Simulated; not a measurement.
Method: DFT PBE, scalar-relativistic, plane waves, PAW. Settings: cutoff 420 eV, Γ-centred meshes spaced at most about 0.3 Å⁻¹, and about 0.25 Å⁻¹ or finer for metals (2π included), Gaussian smearing. No spin polarisation in the final relaxations.

These are static total energies at zero pressure. All come from trial cells, and lower structures may exist.

Problem. These unrelaxed guesses for Zr₂Cl are each relaxed within their symmetry. Order them by the energy at which they end, lowest first.
A.

```cif
data_structure
_symmetry_space_group_name_H-M 'P4/mmm'
_symmetry_Int_Tables_number 123
_cell_length_a 4.5584
_cell_length_b 4.5584
_cell_length_c 3.6845
_cell_angle_alpha 90.000
_cell_angle_beta 90.000
_cell_angle_gamma 90.000
_cell_volume 76.56
loop_
_atom_site_label
_atom_site_type_symbol
_atom_site_symmetry_multiplicity
_atom_site_Wyckoff_symbol
_atom_site_fract_x
_atom_site_fract_y
_atom_site_fract_z
_atom_site_occupancy
Zr1 Zr 2 e 0.00000 0.50000 0.50000 1
Cl1 Cl 1 c 0.50000 0.50000 0.00000 1
```

B.

```cif
data_structure
_symmetry_space_group_name_H-M 'P6mm'
_symmetry_Int_Tables_number 183
_cell_length_a 4.2272
_cell_length_b 4.2272
_cell_length_c 4.8311
_cell_angle_alpha 90.000
_cell_angle_beta 90.000
_cell_angle_gamma 120.000
_cell_volume 74.76
loop_
_atom_site_label
_atom_site_type_symbol
_atom_site_symmetry_multiplicity
_atom_site_Wyckoff_symbol
_atom_site_fract_x
_atom_site_fract_y
_atom_site_fract_z
_atom_site_occupancy
Zr1 Zr 2 b 0.66667 0.33333 0.48761 1
Cl1 Cl 1 a 0.00000 0.00000 0.99679 1
```

C.

```cif
data_structure
_symmetry_space_group_name_H-M 'P4/nmm:1'
_symmetry_Int_Tables_number 129
_cell_length_a 4.0820
_cell_length_b 4.0820
_cell_length_c 6.3599
_cell_angle_alpha 90.000
_cell_angle_beta 90.000
_cell_angle_gamma 90.000
_cell_volume 105.97
loop_
_atom_site_label
_atom_site_type_symbol
_atom_site_symmetry_multiplicity
_atom_site_Wyckoff_symbol
_atom_site_fract_x
_atom_site_fract_y
_atom_site_fract_z
_atom_site_occupancy
Zr1 Zr 2 a 0.50000 0.50000 0.00000 1
Zr2 Zr 2 c 0.50000 0.00000 0.29996 1
Cl1 Cl 2 c 0.50000 0.00000 0.71301 1
```

D.

```cif
data_structure
_symmetry_space_group_name_H-M 'Fm-3m'
_symmetry_Int_Tables_number 225
_cell_length_a 6.2776
_cell_length_b 6.2776
_cell_length_c 6.2776
_cell_angle_alpha 90.000
_cell_angle_beta 90.000
_cell_angle_gamma 90.000
_cell_volume 247.39
loop_
_atom_site_label
_atom_site_type_symbol
_atom_site_symmetry_multiplicity
_atom_site_Wyckoff_symbol
_atom_site_fract_x
_atom_site_fract_y
_atom_site_fract_z
_atom_site_occupancy
Zr1 Zr 8 c 0.25000 0.25000 0.75000 1
Cl1 Cl 4 a 0.00000 0.00000 0.00000 1
```

Solution. C (ends in P4/nmm, 0 meV/atom), D (ends in Fm-3m, anti-fluorite type, 176 meV/atom), A (ends in P4/mmm, 206 meV/atom), B (ends in P6/mmm, 0.39 eV/atom).

In Fm-3m, P4/mmm, P6/mmm an odd number of electrons in the primitive cell allows no gap without spin; a larger cell or a magnetic state could open one. Cells relaxed within their symmetry can be saddle points. Some candidate types were left out of the draw beforehand, so a known form may be missing.

Run times: 4 of the runs behind this (PBE cell relaxation; inputs of 3 to 6 atoms) took 38 s to 3.7 min of wall time each, on one thread of Intel Xeon at 2.5 GHz (Skylake/Cascade Lake). Launch command: `dft run input.yaml --threads 1 --pin off --max-ram 2560MiB --backend cpu --events-out ev --progress --plain --runs-dir out`. The hosts were shared, and the program was a development build.
